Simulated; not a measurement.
Below is a relaxed structure of SnGe3. The cell was found from a proposed guess, not taken from experiment.

All numbers below come from DFT PBE, scalar-relativistic, plane waves, PAW. Cutoff 420 eV, Γ-centred mesh, Gaussian smearing, no spin polarisation.

```
Sn Ge
1.0
     2.11043    1.21846   14.02061
    -2.11043    1.21846   14.02061
     0.00000   -2.43691   14.02061
Sn Ge
2 6
Cartesian
  0.0000 0.0000 14.6756
  0.0000 0.0000 27.3862
  0.0000 0.0000 24.7060
  0.0000 0.0000 37.9500
  0.0000 0.0000 6.6207
  0.0000 0.0000 35.4411
  0.0000 0.0000 17.3558
  0.0000 0.0000 4.1119
```

Formation energies are uncorrected and refer to the elements' standard structures at the same level. The references include grey tin.

Question: What space group does it have?

Answer: R-3m (No. 166), with Sn and Ge ordered on diamond sites. Conventional cell: a = 4.221 Å, c = 42.062 Å. Sn is surrounded by 1 Ge at 2.68 Å and 3 Sn at 2.77 Å; Ge on its first site has 3 Ge at 2.56 Å and 1 Sn at 2.68 Å; around Ge on its second site lie 4 Ge at 2.51–2.56 Å; Ge on its third site has 4 Ge at 2.51–2.56 Å.

Question: What is its formation energy per atom?

Answer: +0.08 eV/atom. It can't be a ground state, since the elements alone are lower.

Question: Is it a metal?

Answer: Yes, bands cross the Fermi level on the 12×12×12 mesh.

The last run used a 12×12×12 mesh for its 8-atom cell and Gaussian smearing of 0.10 eV. The zero gap may come from the functional, which often closes small gaps. Symmetry constrained the relaxation, so the result can be a saddle point. Another cell of the same search, in I-42d, lies 52 meV/atom lower, so this cell isn't the stable form at this level.

Cost: 3 of the runs behind this (PBE cell relaxation; inputs of 8 atoms) took 66 s to 17 min of wall time each, on one thread of Arm Neoverse V1. Launch command: `dft run input.yaml --threads 1 --pin off --max-ram 2560MiB --backend cpu --events-out ev --progress --plain --runs-dir out`. The hosts were shared with other jobs. The program was a development build.
